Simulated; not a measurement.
The cell was built from the rocksalt type and relaxed in the same program, and has space group Fm-3m; it needn't be a known or the stable phase.

A run on ScAs: DFT, PBE, all-electron LAPW, scalar-relativistic. The input:

```yaml
crystal:
  lattice:
    - [0.0, 2.7420538835, 2.7420538835]
    - [2.7420538835, 0.0, 2.7420538835]
    - [2.7420538835, 2.7420538835, 0.0]
  atoms:
    - { symbol: Sc, position: [0.0, 0.0, 0.0] }
    - { symbol: As, position: [0.5, 0.5, 0.5] }
kpoints:
  mp_grid: { grid: [13, 13, 13] }
scf:
  occupations: { method: fermi_dirac, width: 0.03 }
hamiltonian:
  xc: pbe
  pseudopotentials:
    kind: all_electron
    lapw: { basis_error: 0.001, muffin_tin_radii: { Sc: 1.527, As: 1.527 } }
output:
  forces: true
  stress: true
  eigenvalues: true
```

Q: Can this result be used?

A: No. The program refused the input. The typed spheres overlap: twice 1.527 Å exceeds the shortest distance, 2.742 Å; smaller radii, or none typed, cure it. It says:
```
Error: `kind: all_electron` solves this crystal on LAPW (the input types lapw, or this build lists no dataset of some species for it), and no LAPW basis is found for it: the given muffin-tin radii of Sc and As, or the smallest supported ones, add up to 3.054 Å, and 2.742 Å are free between these atoms; give smaller radii, or leave one out; where each species has a listed dataset, leave lapw and dirac_shells out and run without spin–orbit coupling, or set another kind (and leave the keys of all_electron out)
```

The run behind this (2 atoms in its input) lasted 0.05 s of wall time on one thread of Arm Neoverse V2. Launch command: `dft run input.yaml --threads 1 --pin off --max-ram 2048MiB --backend cpu --events-out ev --progress --plain --runs-dir out`. The host was shared, and the program was a development build.
